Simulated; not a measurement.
Computed with DFT PBE, scalar-relativistic, plane waves, PAW. Settings: cutoff 420 eV, Γ-centred meshes spaced at most about 0.3 Å⁻¹, and about 0.25 Å⁻¹ or finer for metals (2π included), Gaussian smearing. No spin polarisation.

These are static total energies at zero pressure.

Two forms of As3Se were relaxed alike.

A.

```
CELL_PARAMETERS angstrom
5.76100 0.00000 0.00000
0.00000 3.82685 0.00000
-0.70526 0.00000 8.45145
ATOMIC_POSITIONS crystal
As 0.52663 0.25000 0.09998
As 0.47337 0.75000 0.90002
As 0.89509 0.25000 0.66404
As 0.10491 0.75000 0.33596
As 0.96744 0.25000 0.11393
As 0.03256 0.75000 0.88607
Se 0.26476 0.25000 0.56439
Se 0.73524 0.75000 0.43561
```

B.

```
CELL_PARAMETERS angstrom
6.61189 0.00000 0.00000
-3.30595 5.72607 0.00000
0.00000 0.00000 5.01320
ATOMIC_POSITIONS crystal
As 0.34214 0.00000 0.64092
As 0.00000 0.34214 0.64092
As 0.00000 0.65786 0.35908
As 0.65786 0.65786 0.64092
As 0.65786 0.00000 0.35908
As 0.34214 0.34214 0.35908
Se 0.66667 0.33333 0.00000
Se 0.33333 0.66667 0.00000
```

Question: Which would you expect to be lower, and how large is the difference?

Answer: A is lower, by 60 meV/atom. A has space group P2_1/m (No. 11), 23.3 Å³/atom and no gap on its mesh; B has space group P-31m (No. 162), 23.7 Å³/atom and no gap. Counting As atoms around Se (those within 1.25 times the shortest such distance or 1.15 times the sum of covalent radii; a plus sign parts nearer from farther groups; the shortest distance is added where it is long for a bond), A has Se 1+2 and B has Se 6 from 2.8 Å. A holds As–As chains (shortest 2.53 Å); B holds As–As nets (shortest 2.52 Å). Even the lower one lies +0.04 eV/atom against the reference forms of the elements (uncorrected), so neither is stable at this level. In A, around As on its first site lie 3 As at 2.53–2.56 Å; As on its second site has 1 Se at 2.36 Å, 2 As at 2.75 Å and 2 Se at 2.82 Å; Se has 1 As at 2.36 Å and 2 As at 2.82 Å; 1 more site not described. In B, As has 3 As at 2.52–2.67 Å and 2 Se at 2.82 Å; Se is surrounded by 6 As at 2.82 Å. Both come from invented guesses.

Cells relaxed within their symmetry can be saddle points.
